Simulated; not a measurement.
Computed with DFT PBE, scalar-relativistic, plane waves, PAW. Settings: cutoff 420 eV, Γ-centred meshes spaced at most about 0.3 Å⁻¹, and about 0.25 Å⁻¹ or finer for metals (2π included), Gaussian smearing. No spin polarisation.

Each guess is relaxed in cell and atoms at zero pressure, on a coarse mesh first where it starts far from rest and then on a converged one. The steps can't lower the symmetry of the start, but it can rise. Energies are static (0 K, no zero-point motion).

Two unrelaxed guesses for GeBr5:

A.

```cif
data_structure
_symmetry_space_group_name_H-M 'P-62m'
_symmetry_Int_Tables_number 189
_cell_length_a 6.5354
_cell_length_b 6.5354
_cell_length_c 6.0299
_cell_angle_alpha 90.000
_cell_angle_beta 90.000
_cell_angle_gamma 120.000
_cell_volume 223.04
loop_
_atom_site_label
_atom_site_type_symbol
_atom_site_symmetry_multiplicity
_atom_site_Wyckoff_symbol
_atom_site_fract_x
_atom_site_fract_y
_atom_site_fract_z
_atom_site_occupancy
Ge1 Ge 1 a 0.00000 0.00000 0.00000 1
Br1 Br 2 c 0.66667 0.33333 0.00000 1
Br2 Br 3 g 0.31942 0.00000 0.50000 1
```

B.

```cif
data_structure
_symmetry_space_group_name_H-M 'P4/mmm'
_symmetry_Int_Tables_number 123
_cell_length_a 5.2706
_cell_length_b 5.2706
_cell_length_c 6.9902
_cell_angle_alpha 90.000
_cell_angle_beta 90.000
_cell_angle_gamma 90.000
_cell_volume 194.18
loop_
_atom_site_label
_atom_site_type_symbol
_atom_site_symmetry_multiplicity
_atom_site_Wyckoff_symbol
_atom_site_fract_x
_atom_site_fract_y
_atom_site_fract_z
_atom_site_occupancy
Ge1 Ge 1 c 0.50000 0.50000 0.00000 1
Br1 Br 2 e 0.00000 0.50000 0.50000 1
Br2 Br 1 a 0.00000 0.00000 0.00000 1
Br3 Br 2 g 0.00000 0.00000 0.68030 1
```

Question: Do they relax into the same structure? If not, which is lower?

Answer: No. A ends lower, by 0.36 eV/atom. A: P-62m at 37.2 Å³/atom → P-62m at 42.6 Å³/atom; B: P4/mmm at 32.4 Å³/atom → P4/mmm at 35.8 Å³/atom. Counting Br atoms around Ge (those within 1.25 times the shortest such distance or 1.15 times the sum of covalent radii; the shortest distance is added where it is long for a bond), the end of A has Ge 6 and the end of B has Ge 4 from 2.9 Å. The end of B holds Br–Br units of three or more atoms (shortest 2.55 Å); in the end of A the shortest Br–Br distance is 3.16 Å. End of A. Conventional cell: a = 9.667 Å, c = 3.158 Å. Around Ge lie 6 Br at 2.60 Å and 2 Ge at 3.16 Å; around Br on a site of symmetry -6 lie 2 Br at 3.16 Å; Br on a site of symmetry m2m is surrounded by 2 Ge at 2.60 Å. End of B. Conventional cell: a = 4.154 Å, c = 12.456 Å. Around Ge lie 4 Br at 2.94 Å; around Br on a site of symmetry mmm lie 4 Br at 2.94 Å; around Br on a site of symmetry 4/mmm lie 2 Br at 2.55 Å and 4 Ge at 2.94 Å; 1 more site not described.

Cells without such a test can be saddle points. Shaken at random and relaxed again, the end of A came back. No dispersion correction is applied, so the spacing and binding between layers, chains or molecules are poorly described (P-62m, P4/mmm), and this can change margins and order among such cells. In P-62m, P4/mmm an odd number of electrons in the primitive cell allows no gap without spin; a larger cell or a magnetic state could open one.
